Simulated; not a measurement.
## BaBe₃: from a trial structure to a relaxed crystal

These are results of an electronic-structure code, DFT r2SCAN, scalar-relativistic, plane waves, PAW, not measurements. Cutoff 500 eV, Γ-centred k mesh, Gaussian smearing, no spin polarisation in the final step.

BaBe₃ was placed on the Li3N structure type (P6/mmm, No. 191), with Ba in place of N, Be in place of Li, at a guessed volume.

```
Ba Be
1.0
     4.10506    0.00000    0.00000
    -2.05253    3.55508    0.00000
     0.00000    0.00000    4.33246
Ba Be
1 3
Direct
  0.00000 0.00000 0.00000
  0.00000 0.00000 0.50000
  0.33333 0.66667 0.00000
  0.66667 0.33333 0.00000
```

Steps on the 6×6×4 mesh (4 atoms). 12 of 15 steps are shown, and the free energy counts from the last. Trial steps that were taken back and renewals of the plane-wave basis can be among the rows.

| step | ΔF (meV/atom) | V (Å³/atom) | P (GPa) |
| --- | --- | --- | --- |
| 1 | 1211.5 | 15.81 | 33.86 |
| 2 | 842.1 | 17.94 | 22.15 |
| 4 | 348.8 | 23.33 | 9.15 |
| 5 | 229.9 | 25.53 | 6.83 |
| 6 | 145.8 | 27.53 | 4.80 |
| 7 | 86.6 | 29.57 | 3.08 |
| 9 | 28.4 | 33.61 | 0.75 |
| 10 | 22.3 | 34.81 | 0.32 |
| 11 | 21.6 | 35.54 | -0.01 |
| 12 | 3.8 | 35.54 | 0.45 |
| 14 | 0.0 | 37.35 | 0.01 |
| 15 | 0.0 | 37.35 | 0.01 |

A final relaxation ran on a 12×12×8 mesh. The relaxed crystal, P6/mmm (No. 191):

```cif
data_structure
_symmetry_space_group_name_H-M 'P6/mmm'
_symmetry_Int_Tables_number 191
_cell_length_a 5.1840
_cell_length_b 5.1840
_cell_length_c 6.4941
_cell_angle_alpha 90.000
_cell_angle_beta 90.000
_cell_angle_gamma 120.000
_cell_volume 151.14
loop_
_atom_site_label
_atom_site_type_symbol
_atom_site_symmetry_multiplicity
_atom_site_Wyckoff_symbol
_atom_site_fract_x
_atom_site_fract_y
_atom_site_fract_z
_atom_site_occupancy
Ba1 Ba 1 a 0.00000 0.00000 0.00000 1
Be1 Be 1 b 0.00000 0.00000 0.50000 1
Be2 Be 2 c 0.33333 0.66667 0.00000 1
```

```json
{
  "Volume per atom": "37.78 Å³",
  "Density": "1.81 g/cm³",
  "Energy over the elements": "1.95 eV/atom",
  "Gap on the 12×12×8 mesh": "0 eV (a metal)"
}
```

The zero of energy is the elements' standard structures at the same level; no fitted shifts are applied.

The final run used a 12×12×8 mesh on its 4-atom cell and 0.10 eV smearing. The k mesh leaves about 4 meV/atom of noise in metals.

A structure relaxed within its symmetry needn't be a true minimum.

Cost: 3 runs of about 2.4 core-minutes in all, on Intel Xeon Platinum 8488C (Sapphire Rapids) (shared hosts).